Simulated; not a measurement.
# ZrAs: stable or not

The cell was reached from a generator's guess, though it ends in a space group that the Crystallography Open Database lists for this formula.

The calculation used DFT PBE, scalar-relativistic, plane waves, PAW. Settings of the last relaxation (4-atom cell): 420 eV, 12×12×8 k points, Gaussian smearing of 0.10 eV, no spin polarisation.

```
Zr As
1.0
     3.81448    0.00000    0.00000
    -1.90724    3.30344    0.00000
     0.00000    0.00000    6.66459
Zr As
2 2
Cartesian
  0.0000 0.0000 0.0000
  0.0000 0.0000 3.3323
  0.0000 2.2023 4.9984
  1.9072 1.1011 1.6661
```

Formation energies are uncorrected and refer to the elements' standard structures at the same level.

Question: These tests were run: energy against the elements; random kick, then relaxation without symmetry; phonons on a 2×2×1 q mesh; elastic tensor. What do they show?

Answer:

```json
{"test": "energy against the elements", "result": "−1.10 eV/atom"}
{"test": "random kick, then relaxation without symmetry", "result": "returns"}
{"test": "phonons on a 2×2×1 q mesh", "result": "no imaginary mode on the mesh"}
{"test": "elastic tensor", "result": "least eigenvalue 48 GPa"}
```

It fails none of these tests. Other phases of the system weren't compared here, so this isn't yet thermodynamic stability.

The reference form of As is held partly by dispersion forces, which this level lacks. The kick test ran on a coarse mesh. The run for the phonons used a 12×12×8 k mesh and Fermi–Dirac smearing of 0.15 eV. The run for the elastic tensor used a 12×12×8 k mesh and Fermi–Dirac smearing of 0.15 eV.

Wall time of the runs, where recorded: PBE single point (2 runs, 4 atoms), 2.4 to 6.1 s each; PBE cell relaxation (4 atoms), 16 s; PBE elastic-constant run (4 atoms), 7.3 min; PBE phonon run, 7.6 min. They ran on one thread of Intel Xeon 6975P-C (Granite Rapids). Launch command: `dft run input.yaml --threads 1 --pin off --max-ram 3072MiB --backend cpu --events-out ev --progress --plain --runs-dir out`. This isn't a like-for-like benchmark. The hosts were shared, so the times are rough. The program was a development build.
